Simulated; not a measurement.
Relaxing RbTe3

All numbers below come from DFT PBE, scalar-relativistic, plane waves, PAW. Cutoff 420 eV, Γ-centred k mesh, Gaussian smearing, no spin polarisation in the final step.

The start puts RbTe3 on the ReO3 structure type (Pm-3m, No. 221), with Rb in place of Re, Te in place of O, at a guessed volume.

```yaml
crystal:
  lattice:
    - [5.60942, 0.00000, 0.00000]
    - [0.00000, 5.60942, 0.00000]
    - [0.00000, 0.00000, 5.60942]
  atoms:
    - { symbol: Rb, position: [0.00000, 0.00000, 0.00000] }
    - { symbol: Te, position: [0.50000, 0.00000, 0.00000] }
    - { symbol: Te, position: [0.00000, 0.50000, 0.00000] }
    - { symbol: Te, position: [0.00000, 0.00000, 0.50000] }
```

Cell and atoms relax at zero pressure; the relaxation can't lower the symmetry of the start. After a coarse first stage the cell is made exact in the group found at 0.06 Å.

The zero of energy is the elements' standard structures at the same level; no fitted shifts are applied.

**Question.** What does it relax into?

**Answer.** It keeps Pm-3m (No. 221). The result has the ReO3 structure. Conventional cell: a = 6.581 Å. Around Rb lie 6 Te at 3.29 Å; around Te lie 2 Rb at 3.29 Å.

```xyz
4
Lattice="6.5807 0.0000 0.0000 0.0000 6.5807 0.0000 0.0000 0.0000 6.5807" Properties=species:S:1:pos:R:3 pbc="T T T"
Rb    0.0000    0.0000    0.0000
Te    3.2903    0.0000    0.0000
Te    0.0000    3.2903    0.0000
Te    0.0000    0.0000    3.2903
```

**Question.** What are its volume, energy, density and gap?

**Answer.** The volume per atom is 71.24 Å³, the density is 2.73 g/cm³ and the energy over the elements is 1.02 eV/atom. The gap on the 8×8×8 mesh is 0 eV (a metal).

The final run used a 8×8×8 mesh on its 4-atom cell and 0.10 eV smearing. The k mesh leaves about 4 meV/atom of noise in metals. Spin–orbit coupling is left out. A structure relaxed within its symmetry needn't be a true minimum.

Cost: 3 runs of about 3.4 core-minutes in all, on Intel Xeon Platinum 8259CL (Skylake/Cascade Lake) (shared hosts).